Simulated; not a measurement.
GeAt₂ (space group P-3m1, from a cell of GeI2)

The computed numbers are results of PBEsol, scalar-relativistic (no spin polarisation) in a plane-wave PAW code at 600 eV, 6×6×4 k-mesh, Gaussian smearing of 0.05 eV; PAW files: the program's generated set soft_2.

```
Ge At
1.0
     4.28759    0.00000    0.00000
    -2.14379    3.71316    0.00000
     0.00000    0.00000    6.93653
Ge At
1 2
Direct
  0.00000 0.00000 0.00000
  0.33333 0.66667 0.25934
  0.66667 0.33333 0.74066
```

The cell came from substitution into a structure type; whether the compound takes it is for experiment to say.

The cell above was scaled in volume, and shape and atoms were relaxed at each volume within its symmetry. Energies are counted from the cell above.

| V (Å³/atom) | ΔE (meV/atom) | P (GPa) | gap on the mesh (eV) |
| --- | --- | --- | --- |
| 35.34 | 3.5 | 0.80 | 0.99 |
| 36.07 | 0.8 | 0.37 | 1.06 |
| 36.81 | 0.0 | 0.01 | 1.10 |
| 37.55 | 0.6 | -0.27 | 1.13 |
| 38.28 | ? | ? | ? |

(1) Fill in the withheld row.

(2) Can a bulk modulus be trusted from these points?

Answers:

(1) ΔE (meV/atom): 2.3, P (GPa): -0.48, gap on the mesh (eV): 1.16.

(2) No. The energies are smooth (scatter 0.00 meV/atom), but the fit's B0′ of 11.9 is out of the usual range: the curve is too flat or too lopsided over this range, as for soft or weakly bound crystals, and a third-order form can't fix it.

Kohn–Sham gaps of semilocal functionals lie under measured ones, often by a third or more. These numbers lack spin–orbit coupling. The cutoff lies a little under the one recommended for one of the datasets.

Wall time of the runs with 3 atoms in the input, where recorded: PBEsol fixed-volume relaxation (4 runs), 12 to 14 s each; PBEsol single point, 17 s. They ran on 4 threads (processor not recorded). This isn't a like-for-like benchmark. The program was a development build.
